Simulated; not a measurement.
Crystal: TiMo.

```
Ti Mo
1.0
     3.16491    0.00000    0.00000
     0.00000    3.16491    0.00000
     0.00000    0.00000    3.16491
Ti Mo
1 1
Direct
  0.50000 0.50000 0.50000
  0.00000 0.00000 0.00000
```

The cell was built by a generator and needn't be a form met in nature.

Program: an electronic-structure code. Alike in all runs: task single point; potentials or basis built-in PAW; no spin polarisation; cell as given; k mesh 4 × 4 × 4; cutoff (eV) 420; smearing fermi-dirac 0.05 eV; the mesh is coarse, so values aren't converged.

Question: Order these runs on this cell by their pressure, lowest first.
A. level B3LYP
B. level PBEsol0
C. level PBE0

Answer: B (-10.1 GPa), C (-5.5 GPa), A (2.0 GPa).

Caveats: all runs use coarse meshes; the PAW data sets come from PBE, with cores solved anew for the run's functional, which leaves a small shift of forces and pressure; the thresholds are loose for stress.

Time and hardware: 3 timed runs behind this (inputs of 2 atoms) needed 14 to 46 s of wall time each, on one NVIDIA H100 GPU, with 2 threads of AMD EPYC 7R13 (Zen 3). The hosts were shared with other jobs. The program was a development build.
